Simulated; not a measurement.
Forms of HfTi₂Ge₃: one energy to predict

Method: DFT PBE, scalar-relativistic, plane waves, PAW. All cells share a 420 eV cutoff and Γ-centred k meshes spaced about 0.3 Å⁻¹ or finer (0.25 for metals, 2π included). No spin polarisation.

Temperature and zero-point effects are left out. Rows are sorted by volume; energies count from the lowest form computed. Coordination counts Ge atoms around Hf and Ti (those within 1.25 times the shortest such distance or 1.15 times the sum of covalent radii; a plus sign parts nearer from farther groups).

```
row   form    source  atoms  coordination  V (Å³/atom)  gap on mesh (eV)  ΔE (meV/atom)
  1   Cmcm  invented     12  Hf 5+2, Ti 7         17.0                 0              0
  2   Cmcm  invented     12  Hf 7, Ti 5+2         17.0                 0              5
  3  P-4m2  invented      6  Hf 4+4, Ti 5         17.5                 0             84
  4  P-3m1  invented      6    Hf 6, Ti 6         18.4                 0             83
  5   Immm  invented      6    Hf 6, Ti 6         18.4                 0              ?
```

The cell of row 5:

```cif
data_structure
_symmetry_space_group_name_H-M 'Immm'
_symmetry_Int_Tables_number 71
_cell_length_a 3.7581
_cell_length_b 5.3008
_cell_length_c 11.0995
_cell_angle_alpha 90.000
_cell_angle_beta 90.000
_cell_angle_gamma 90.000
_cell_volume 221.11
loop_
_atom_site_label
_atom_site_type_symbol
_atom_site_symmetry_multiplicity
_atom_site_Wyckoff_symbol
_atom_site_fract_x
_atom_site_fract_y
_atom_site_fract_z
_atom_site_occupancy
Hf1 Hf 2 a 0.00000 0.00000 0.00000 1
Ti1 Ti 4 i 0.00000 0.00000 0.66394 1
Ge1 Ge 4 j 0.50000 0.00000 0.82526 1
Ge2 Ge 2 d 0.00000 0.50000 0.00000 1
```

Problem. Estimate the missing energy, and say where the row ranks.

Solution. 92 meV/atom, which puts it above row 3, the highest in the table. Counting Ge atoms around Hf and Ti, row 5 has Hf 6, Ti 6 and the lowest form (row 1) has Hf 5+2, Ti 7. The lowest form (row 1) holds Ge–Ge chains (shortest 2.56 Å); in row 5 the shortest Ge–Ge distance is 3.61 Å.

An observed structure of this formula, if there is one, may be missing.

The k mesh leaves some 4 meV/atom of noise in the energy of each metallic cell. These runs have no spin–orbit coupling, which can matter for Hf. Cells relaxed within their symmetry can be saddle points. Some types were kept out of the candidates beforehand, so the set may lack a known form.

Wall-clock times, where recorded: PBE cell relaxation (10 runs, 6 to 12 atoms), 50 s to 6.6 min each on one thread; PBE phonon run, 20 min on 3 threads. They ran on Intel Xeon Platinum 8375C (Ice Lake). Launch command of the longest: `dft run input.yaml --threads 3 --pin off --max-ram 7680MiB --backend cpu --events-out ev --progress --plain --runs-dir out`. This isn't a like-for-like benchmark. The hosts were shared, and the program was a development build.
